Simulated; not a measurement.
Computed with DFT PBE, scalar-relativistic, plane waves, PAW. Settings: cutoff 420 eV, Γ-centred meshes spaced at most about 0.3 Å⁻¹, and about 0.25 Å⁻¹ or finer for metals (2π included), Gaussian smearing. No spin polarisation.

Each guess is relaxed in cell and atoms at zero pressure, on a coarse mesh first where it starts far from rest and then on a converged one. The steps can't lower the symmetry of the start, but it can rise. Energies are static (0 K, no zero-point motion).

Two unrelaxed guesses for SiGeTe₂S₂:

A.

```
CELL_PARAMETERS angstrom
4.28924 0.00000 0.00000
-2.14462 3.71459 0.00000
0.00000 0.00000 11.09382
ATOMIC_POSITIONS crystal
Si 0.00000 0.00000 0.00000
Ge 0.00000 0.00000 0.50000
Te 0.00000 0.00000 0.77427
Te 0.00000 0.00000 0.22573
S 0.33333 0.66667 0.00000
S 0.66667 0.33333 0.00000
```

B.

```
CELL_PARAMETERS angstrom
4.83761 0.00000 0.00000
0.00000 4.83761 0.00000
0.00000 0.00000 7.22039
ATOMIC_POSITIONS crystal
Si 0.50000 0.50000 0.50000
Ge 0.00000 0.00000 0.50000
Te 0.00000 0.00000 0.74978
Te 0.00000 0.00000 0.25022
S 0.00000 0.50000 0.50000
S 0.50000 0.00000 0.50000
```

Question: Do they relax into the same structure? If not, which is lower?

Answer: No. B ends lower, by 229 meV/atom. A: P6/mmm at 29.5 Å³/atom → P6/mmm at 30.3 Å³/atom; B: P4/mmm at 28.2 Å³/atom → P4/mmm at 35.5 Å³/atom. The shortest distance is 2.51 Å (Ge–Te) in the end of A and 2.48 Å (Ge–S and Si–S) in the end of B. The end of B holds Te–Te pairs (shortest 2.68 Å); in the end of A the shortest Te–Te distance is 4.47 Å. End of A. Conventional cell: a = 4.470 Å, c = 10.510 Å. Si is surrounded by 6 S at 2.58 Å and 2 Te at 2.75 Å; Ge is surrounded by 2 Te at 2.51 Å; around Te lie 1 Ge at 2.51 Å and 1 Si at 2.75 Å; S is surrounded by 3 S at 2.58 Å and 3 Si at 2.58 Å. End of B. Conventional cell: a = 4.960 Å, c = 8.651 Å. Si has 4 S at 2.48 Å; around Ge lie 4 S at 2.48 Å and 2 Te at 2.98 Å; Te has 1 Te at 2.68 Å and 1 Ge at 2.98 Å; S has 2 Ge at 2.48 Å and 2 Si at 2.48 Å.

Ends held by symmetry can be saddle points. Neither end is the lowest form computed: that has space group I4/mmm (No. 139) and lies 0.36 eV/atom below the better end. Even the lowest of the cells shown lies +0.40 eV/atom against the elements. These runs have no spin–orbit coupling, which can matter for Te. Some candidate types were left out of the draw beforehand, so a known form may be missing.
